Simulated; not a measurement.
Levels of theory for ScB3N4 (ordering on wurtzite)

All numbers come from a PAW code. The cell comes from a prototype generator: it can be a known phase or a hypothetical one. Spin polarisation is off.

The cell is an ordered 8-atom cell of ScB3N4 on the wurtzite lattice (Cm) (it has left that coordination); cell and atoms were relaxed with r2SCAN. Space group Cm (No. 8), monoclinic; conventional cell a = 9.590 Å, b = 2.661 Å, c = 5.015 Å, β = 100.9°, 7.86 Å³ an atom. Around B lie 3 N at 1.44–1.51 Å; around B lie 4 N at 1.58–1.62 Å; around N lie 3 B at 1.44–1.59 Å and 1 Sc at 2.20 Å; around N lie 3 B at 1.58–1.61 Å and 2 Sc at 2.36 Å; around B lie 4 N at 1.52–1.74 Å; around Sc lie 6 N at 2.04–2.36 Å; around N lie 2 B at 1.52–1.62 Å and 2 Sc at 2.04 Å; around N lie 3 B at 1.51–1.74 Å and 1 Sc at 2.23 Å.

```cif
data_structure
_symmetry_space_group_name_H-M 'P 1'
_symmetry_Int_Tables_number 1
_cell_length_a 4.9760
_cell_length_b 4.9760
_cell_length_c 5.0148
_cell_angle_alpha 100.467
_cell_angle_beta 100.467
_cell_angle_gamma 31.020
_cell_volume 62.84
loop_
_atom_site_label
_atom_site_type_symbol
_atom_site_fract_x
_atom_site_fract_y
_atom_site_fract_z
_atom_site_occupancy
B1 B 0.95296 0.95296 0.18693 1
B2 B 0.26260 0.26260 0.94361 1
N1 N 0.80074 0.80074 0.11545 1
N2 N 0.10479 0.10479 0.77746 1
B3 B 0.51988 0.51988 0.83120 1
Sc1 Sc 0.72179 0.72179 0.50015 1
N3 N 0.36132 0.36132 0.71489 1
N4 N 0.52592 0.52592 0.18030 1
```

On this one geometry the levels give:
```tsv
level	k mesh	gap (eV)	kind	edges	least direct gap (eV)	rough cost
PBE	10×10×6	0.88	indirect	A → Y₂	0.89	40 core-seconds
r2SCAN	10×10×6	1.19	indirect	A → Y₂	1.21	80 core-seconds
HSE06	6×6×4	2.15	indirect	A → Y₂	2.17	8 core-minutes
PBE0	6×6×4	2.91	indirect	A → Y₂	2.93	7 core-minutes
```
PBE: smearing of 0.02 eV; the others have fixed occupations.
Wave cutoffs: 420 eV, 500 eV (r2SCAN).
Costs come from shared machines and give only the order; PBE's includes the band path. The runs had 4 threads of Arm Neoverse V1, on a shared host.

HSE06 gives an indirect gap of 2.15 eV, from A to Y₂; the least direct gap is 2.17 eV at Y₂. The lowest empty level at A lies only 23 meV higher, so the place of the conduction bottom isn't settled.

r2SCAN covers 24 % of the step from PBE to HSE06, while HSE06 needs about 6 times r2SCAN's rough cost (on a coarser mesh). Direct and least gap lie within 0.04 eV at some levels, so the kind of gap isn't settled.
